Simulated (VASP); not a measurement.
# CaF₂ (strained fluorite), r²SCAN single-point calculation: the unnamed code's output and VASP's

```xyz
3
Lattice="0.0000 2.7740 2.6907 2.7740 0.0000 2.6907 2.7740 2.7740 0.0000" Properties=species:S:1:pos:R:3 pbc="T T T"
Ca    0.0000    0.0000    0.0000
F     1.3870    1.3870    1.3453
F     4.1610    4.1610    4.0360
```

The unnamed code printed

```
SCF 1 converged in 6 iterations: F = -3448.100964 eV  dr2 = 1.05e-9
  greatest PAW one-centre occupation: 0.995 electrons in one spin orbital (limit 2), on the Ca atom at site 0 (counted from 0), in its partial waves of l = 0
NSCF: frozen V_eff on 6 k-points
SCF converged after 6 iterations
Free energy (F): -3448.100964 eV
Harris-Foulkes:  -3448.100964 eV  (|F-HF|=1.16e-10)
Internal energy: -3448.100964 eV  (E = F + TS)
E sigma→0 (E₀):  -3448.100964 eV
Fermi energy:    2.713852 eV
--- Per-component energies (eV) ---
  E_band       = -213.290840
  E_kinetic    = 696.029178
  E_local      = -1803.641323  (includes V_loc(G=0)·N_el)
  E_nonlocal   = 208.263252
  E_hartree    = 643.137890
  E_xc         = -297.228596
  E_vxc        = -429.205007  (∫ρ·V_xc dr)
  E_paw        = -1269.802478  (= ΣΔE_a)
  E_vpaw       = -199.995980  (= ΣTr[D̂ρ^β])
  E_aug_tail   = 0.001991  (compensation charges beyond the density's cutoff)
  E_vtau       = 28.981540  (kinetic-family band-sum trace: ∫τ·v_τ [+ j·A + Jᵃ·Aᵃ] dr)
  E_ewald      = -1624.577430
  E_core_change = -0.283448  (= ΣΔE_core)
  E_smearing   = -0.000000  (= −TS)
  E_closure    = 0.000000  (closes the sum)
  Σ components = -3448.100964   (vs F -3448.100964, Δ=0.00e0)
--- Forces (eV/Å), atoms counted from 1 ---
  atom   1  Ca    -0.00000000     0.00000000    -0.00000000
  atom   2  F      0.00000000     0.00000000     0.00000000
  atom   3  F     -0.00000000     0.00000000     0.00000000
  max |Σ_I F_I| component: 1.58e-30 eV/Å
--- Stress (GPa, compression-positive) ---
       -3.631147       0.000000       0.000000
        0.000000      -3.631147       0.000000
        0.000000       0.000000      -0.001061
  P = ⅓ Tr σ = -2.4211 GPa (-24.211 kbar)
--- Band table (eV; the first three rows and the last of 59) ---
  k-point 0: bands = ["-34.7412", "-18.4271", "-17.6997", "-14.8091", "-14.7966", "-14.7966", "0.5024", "0.5797", "0.5797", "2.2717", "2.2717", "2.4839", "10.4367", "12.4193", "12.6233", "14.5810"]
  k-point 1: bands = ["-34.7368", "-18.4527", "-17.7356", "-14.8109", "-14.8029", "-14.7477", "0.5865", "0.6431", "0.6871", "2.1306", "2.2076", "2.3813", "10.8265", "12.4607", "12.6363", "14.4527"]
  k-point 2: bands = ["-34.7261", "-18.4908", "-17.8504", "-14.8229", "-14.8179", "-14.6151", "0.7873", "0.8087", "0.9610", "1.7946", "2.0449", "2.1654", "11.7183", "12.5618", "12.6700", "14.2128"]
  k-point 58: bands = ["-34.6995", "-18.6056", "-18.0269", "-14.8987", "-14.8987", "-14.2849", "-0.0590", "0.9604", "0.9604", "2.2085", "2.2085", "2.7139", "11.2985", "13.0767", "13.4093", "14.3196"]
```

Datasets and cutoffs are each program's own. VASP's cell holds 24 valence electrons and the unnamed code's 24. The unnamed code's stress includes a Pulay correction; VASP's doesn't.

What does VASP give for the same cell and level of theory?

gap between bands v and c 7.71 eV; least direct gap 7.94 eV; pressure -1.9 GPa.

From OUTCAR

```
k-points           NKPTS =     59   k-points in BZ     NKDIM =     59   number of bands    NBANDS=     19

   NELECT =      24.0000    total number of electrons

   dimension x,y,z NGX =    30 NGY =   30 NGZ =   30
   dimension x,y,z NGXF=    60 NGYF=   60 NGZF=   60

  energy-cutoff  :      520.00
  volume of cell :       41.41
      direct lattice vectors                 reciprocal lattice vectors
     0.000000000  2.773984833  2.690652093    -0.180246119  0.180246119  0.185828559
     2.773984833  0.000000000  2.690652093     0.180246119 -0.180246119  0.185828559
     2.773984833  2.773984833  0.000000000     0.180246119  0.180246119 -0.185828559

 k-points in reciprocal lattice and weights: KPOINTS created by Atomic Simulation Env
   0.00000000  0.00000000  0.00000000       0.002
   0.12500000  0.00000000  0.00000000       0.016
   0.25000000  0.00000000  0.00000000       0.016
   0.37500000  0.00000000  0.00000000       0.016
   0.50000000  0.00000000  0.00000000       0.008
   0.12500000  0.12500000  0.00000000       0.004
   0.25000000  0.12500000  0.00000000       0.016
   0.37500000  0.12500000  0.00000000       0.016
   ...

 E-fermi :  -1.3514

 k-point     1 :       0.0000    0.0000    0.0000
  band No.  band energies     occupation
      1     -38.9606      2.00000
      2     -22.6465      2.00000
      3     -21.9158      2.00000
      4     -19.0308      2.00000
      5     -19.0191      2.00000
      6     -19.0191      2.00000
      7      -3.7170      2.00000
      8      -3.6402      2.00000
      9      -3.6402      2.00000
     10      -1.9441      2.00000
     11      -1.9441      2.00000
     12      -1.7315      2.00000
     13       6.2099      0.00000
     14       8.2136      0.00000
     15       8.4184      0.00000
     16      10.3579      0.00000
     17      10.3579      0.00000
     18      10.4623      0.00000
     19      16.0035      0.00000

 k-point     2 :       0.1250    0.0000    0.0000
  band No.  band energies     occupation
      1     -38.9561      2.00000
      2     -22.6723      2.00000
      3     -21.9523      2.00000
      4     -19.0329      2.00000
      5     -19.0254      2.00000
      6     -18.9694      2.00000
      7      -3.6328      2.00000
      8      -3.5766      2.00000
      9      -3.5321      2.00000
     10      -2.0856      2.00000
     11      -2.0082      2.00000
     12      -1.8342      2.00000
     13       6.6000      0.00000
     14       8.2552      0.00000
     15       8.4315      0.00000
     16      10.2289      0.00000
     17      10.3244      0.00000
     18      10.3997      0.00000
     19      15.3240      0.00000

 k-point     3 :       0.2500    0.0000    0.0000
  band No.  band energies     occupation
      1     -38.9453      2.00000
      2     -22.7108      2.00000
      3     -22.0672      2.00000
      4     -19.0450      2.00000
      5     -19.0405      2.00000
      6     -18.8350      2.00000
      7      -3.4316      2.00000
      8      -3.4107      2.00000
      9      -3.2562      2.00000
     10      -2.4223      2.00000
     11      -2.1707      2.00000
     12      -2.0500      2.00000
     13       7.4911      0.00000
     14       8.3571      0.00000
     15       8.4651      0.00000
     16       9.9887      0.00000
     17      10.2426      0.00000
     18      10.2900      0.00000
     19      14.0497      0.00000

 k-point     4 :       0.3750    0.0000    0.0000
  band No.  band energies     occupation
      1     -38.9344      2.00000
      2     -22.7075      2.00000
      3     -22.2272      2.00000
      4     -19.0572      2.00000
      5     -19.0555      2.00000
      6     -18.6929      2.00000
      7      -3.2136      2.00000
      8      -3.1871      2.00000
      9      -2.9850      2.00000
     10      -2.7206      2.00000
     11      -2.3583      2.00000
     12      -2.2937      2.00000
     13       8.3318      0.00000
     14       8.4609      0.00000
     15       8.5277      0.00000
     16       9.8062      0.00000
     17      10.1590      0.00000
     18      10.1891      0.00000
     19      13.1710      0.00000

 k-point     5 :       0.5000    0.0000    0.0000
  band No.  band energies     occupation
      1     -38.9299      2.00000
      2     -22.6845      2.00000
      3     -22.3161      2.00000
      4     -19.0623      2.00000
      5     -19.0617      2.00000
      6     -18.6324      2.00000
      7      -3.1113      2.00000
      8      -3.0510      2.00000
      9      -2.8637      2.00000
     10      -2.8413      2.00000
     11      -2.4549      2.00000
     12      -2.4314      2.00000
     13       8.4784      0.00000
     14       8.5045      0.00000
     15       8.9209      0.00000
     16       9.5091      0.00000
     17      10.1238      0.00000
     18      10.1458      0.00000
     19      12.9833      0.00000

 ...

  Total       -0.8040860     -0.8040860      0.1256410      0.0000000      0.0000000     -0.0000000
  in kB      -31.1112427    -31.1112427      4.8612305      0.0000000      0.0000000     -0.0000000
  external PRESSURE =     -19.1204183 kB  Pullay stress =       0.0000000 kB

 POSITION                                       TOTAL-FORCE (eV/Angst)
 -----------------------------------------------------------------------------------
      0.00000      0.00000      0.00000         0.000000     -0.000000     -0.000000
      1.38699      1.38699      1.34533        -0.000000     -0.000000     -0.000000
      4.16098      4.16098      4.03598         0.000000      0.000000      0.000000
 -----------------------------------------------------------------------------------
    total drift:                                0.000000     -0.000000      0.000000

  FREE ENERGIE OF THE ION-ELECTRON SYSTEM (eV)
  ---------------------------------------------------
  free  energy   TOTEN  =       -25.9364917214 eV

  energy  without entropy=      -25.9364917214  energy(sigma->0) =      -25.93649172
```

Time and hardware: the r2SCAN single point behind this (3 atoms in its input) took 1.7 min (wall time) on one MPI rank of Intel Xeon 6975P-C. The command was `mpirun -np 1 vasp_std`. The host was shared with other jobs.
